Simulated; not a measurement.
This is a single-point calculation with the program on a free-standing chair-type functionalised monolayer of SiF; the level of theory is HSE06. The cell was relaxed with r2SCAN and then strained (in-plane biaxial -5.0 %), with the atoms relaxed again with r2SCAN; k points keep the names of the unstrained zone.

```yaml
crystal:
  lattice:
    - [3.731553787, 0.0, 0.0]
    - [-1.8657768935, 3.2316203751, 0.0]
    - [0.0, 0.0, 31.2512]
  atoms:
    - { symbol: Si, position: [0.3333333333, 0.6666666667, 0.3325863331] }
    - { symbol: Si, position: [0.6666666667, 0.3333333333, 0.3073890919] }
    - { symbol: F, position: [0.3333333333, 0.6666666667, 0.3839548066] }
    - { symbol: F, position: [0.6666666667, 0.3333333333, 0.2560206184] }
  periodic: [true, true, false]
kpoints:
  mp_grid: { grid: [6, 6, 1] }
  band_path:
    path: [[0.0, 0.0, 0.0], [0.5, 0.0, 0.0], [0.3333333333, 0.3333333333, 0.0]]
    npoints: 1
hamiltonian:
  xc: hse06
scf:
  occupations: { method: fermi_dirac, width: 0.02 }
  n_extra_bands: 5
output:
  forces: true
  stress: true
  eigenvalues: true
```

The output follows, shortened, with numbered blanks.
```
Functional definition: HSE06
Crystal: 4 atoms, lattice volume = 376.857 Å³
Basis set: ecut = 420 eV, 7401 PW (Γ)
Bands: 16, of which v1, the nominal top of the filled ones, is band 11 counted from 1 (10 counted from 0)
Symmetry: 12 space group operations
Space group: P-3m1 (ITA 164)
k-points: 7 of 36
[warm-up without exact exchange]
SCF 1 converged in 8 iterations: F = -2889.347411 eV  dr2 = 6.86e-11
[exact exchange on]
Exchange kernel: α = 0.2500, screened, ω = 0.2079 Å⁻¹, Wigner–Seitz truncation, v(0) = 1046.5321 eV·Å³, q-mesh 6×6×1
SCF 2 stopped early in 8 iterations: F = -2889.962166 eV  dr2 = 1.01e-6
hybrid outer 1: dexx = +9.226e-3 eV, tail = 1.04e-5 eV
SCF 3 converged in 5 iterations: F = -2889.962247 eV  dr2 = 1.29e-10
hybrid outer 2: dexx = +3.411e-7 eV, tail = 6.23e-9 eV, Δε = 2.03e-3 eV, ΔF = 1.69e-2 eV/Å
SCF 4 converged in 2 iterations: F = -2889.962247 eV  dr2 = 4.96e-11
hybrid outer 3: dexx = +1.513e-10 eV, tail = 1.13e-10 eV, Δε = 4.03e-5 eV, ΔF = 1.78e-4 eV/Å
hybrid SCF converged: 3 outer / 15 inner (+8 warm-up)
Free energy (F): -2889.962247 eV
[1]
--- Forces (eV/Å), atoms counted from 1 ---
[2]
--- 2D stress c σ (N/m, compression-positive) ---
        4.532602       0.000000       0.000000
        0.000000       4.532602       0.000000
        0.000000       0.000000       0.000000
  P = ½ c Tr σ = 4.5326 N/m
--- Band table (eV; the first three rows and the last of 7) ---
[3]
```

The rows of the band table are 0: (0, 0, 0) = Γ, 1: (0, 1/6, 0), 2: (0, 1/3, 0), 6: (1/3, 1/3, 0) = K.

Question: What stood in the gaps? They hold the Fermi energy and the band table, the forces.

Answer:
```
[1]
Fermi energy:    -6.178229 eV
[2]
  atom   1  Si      0.00000      0.00000      0.07788
  atom   2  Si      0.00000      0.00000    -0.07788
  atom   3  F       0.00000      0.00000    -0.08413
  atom   4  F       0.00000      0.00000      0.08413
[3]
  k-point 0: bands = […, -13.4634, -13.4634, -13.3623, -13.3623, -6.7058, -6.7058, -5.6645, -2.0278, -2.0278, -0.9011, …]
  k-point 1: bands = […, -13.6558, -13.5176, -13.3810, -13.3143, -8.5299, -7.2589, -5.0398, -2.5493, -0.7356, -0.2261, …]
  k-point 2: bands = […, -14.0570, -13.6208, -13.4238, -13.1429, -10.8737, -7.9897, -4.3555, -2.9428, 0.2504, 1.0454, …]
  k-point 6: bands = […, -14.1920, -14.1736, -13.6657, -12.2863, -12.2863, -10.2890, -1.4057, -1.4057, -0.0500, 0.6968, …]
```
The trailing digits, and the zero of the energies, depend on the potentials and thresholds.

With HSE06 the gap is 1.04 eV and direct, at Γ. Edges are sought over the mesh and the listed points. With the atoms held, the mean in-plane stress is +4.5 N/m (compression positive). (The program warns that its thresholds are loose for a hybrid's stress.) The largest force is 0.08 eV/Å.

Command: `dft run input.yaml --threads 4 --pin off --max-ram 5529MiB --backend cpu --events-out ev --progress --plain --runs-dir out`.

Question: It ran on 4 threads of Arm Neoverse V1 (shared host), load about 0.6 per core. About how long did it take, and what peak of host memory did it reach?

Answer: About 98 s, with a peak of 4.4 GiB.

No spin polarisation and no zero-point or thermal motion; the cell was built from a prototype and may be hypothetical.

The meshes of the hybrids are coarse, so their gaps aren't converged to the digits shown.
